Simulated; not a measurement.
Zr started on a Sn site in rocksalt SnTe, 64 atoms, charge 0

All numbers come from an electronic-structure code (PAW, plane waves, no spin–orbit coupling) at the single k point (¼, ¼, ¼) without its symmetry partners. The atoms were relaxed with PBEsol in a fixed cell; other functionals are single points on those atoms unless said otherwise. The valence top and gap of the host come from the perfect supercell at Γ, which can miss a band edge that doesn't fold there, PBEsol gap 0.17 eV, r²SCAN gap 0.02 eV.

Relaxed structure:

```
Te Sn Zr
1.0
    12.56900    0.00000    0.00000
     0.00000   12.56900    0.00000
     0.00000    0.00000   12.56900
Te Sn Zr
32 31 1
Direct
  0.24994 0.99835 0.99877
  0.25070 0.99950 0.49884
  0.25059 0.49830 0.99972
  0.26541 0.49954 0.49994
  0.74971 0.00156 0.00176
  0.74927 0.00040 0.50182
  0.74928 0.50153 0.00078
  0.73385 0.50033 0.50054
  0.99831 0.25002 0.99868
  0.99955 0.25075 0.49872
  0.00138 0.74981 0.00172
  0.00033 0.74930 0.50175
  0.49841 0.25074 0.99987
  0.49948 0.26562 0.49992
  0.50142 0.74930 0.00063
  0.50013 0.73411 0.50051
  0.99843 0.99843 0.25033
  0.00138 0.00166 0.75006
  0.99942 0.49841 0.25093
  0.00038 0.50160 0.74958
  0.49846 0.99948 0.25101
  0.50140 0.00045 0.74965
  0.49958 0.49957 0.26584
  0.50018 0.50035 0.73431
  0.24787 0.24785 0.24815
  0.24982 0.24999 0.74820
  0.24985 0.74780 0.25008
  0.25191 0.75005 0.75027
  0.74788 0.24993 0.25011
  0.74990 0.25220 0.75016
  0.74997 0.75003 0.25224
  0.75186 0.75200 0.75218
  0.99952 0.99953 0.00007
  0.00009 0.99996 0.50020
  0.99987 0.49999 0.00009
  0.99981 0.49984 0.50031
  0.49984 0.99997 0.00037
  0.49996 0.99939 0.50013
  0.49964 0.49989 0.00016
  0.24677 0.24672 0.99706
  0.24731 0.24758 0.49733
  0.25015 0.74914 0.99976
  0.25010 0.74969 0.50015
  0.74907 0.25033 0.00011
  0.74998 0.24987 0.50036
  0.75308 0.75339 0.00369
  0.75230 0.75225 0.50274
  0.24684 0.99694 0.24729
  0.25045 0.99983 0.74955
  0.24716 0.49738 0.24763
  0.25082 0.50025 0.74907
  0.74931 0.99982 0.25065
  0.75326 0.00325 0.75375
  0.74889 0.50024 0.25113
  0.75273 0.50249 0.75298
  0.99683 0.24678 0.24722
  0.99999 0.25052 0.74961
  0.99948 0.74937 0.25067
  0.00339 0.75328 0.75353
  0.49705 0.24750 0.24769
  0.50014 0.25001 0.75011
  0.49996 0.74983 0.25047
  0.50250 0.75231 0.75256
  0.49962 0.49983 0.50008
```

Chemical potentials μ are those of reference phases of the elements at zero temperature by the same functional (the usual solids, diamond for C, grey Sn, and the molecules H2, N2, O2, F2, Cl2, Br2 and S8).

| functional | E(defect) − E(host) − Σ nμ + q·E_VBM (eV) | monopole (eV) | alignment (eV) | formation energy at E_F = VBM (eV) | moment (μB) | wall time, shared host |
| --- | --- | --- | --- | --- | --- | --- |
| PBEsol | 0.09 | 0.00 | 0.00 | 0.09 | 0 (no spin) | 5.9 s on NVIDIA GB200 (relaxation) |

(1) Estimate the formation energy and moment that r²SCAN gives on these atoms.

The runs had no spin polarisation though PBEsol leaves holes or close levels at the Fermi level; a state of higher spin may be lower.

All elements are taken at their own reference at once; growth conditions shift these energies, within the limits that competing phases set.

One k point and a cell of this size can leave errors of several tenths of an eV in such numbers.

Results:

(1) -0.10 eV at E_F = VBM, moment 0 (no spin).
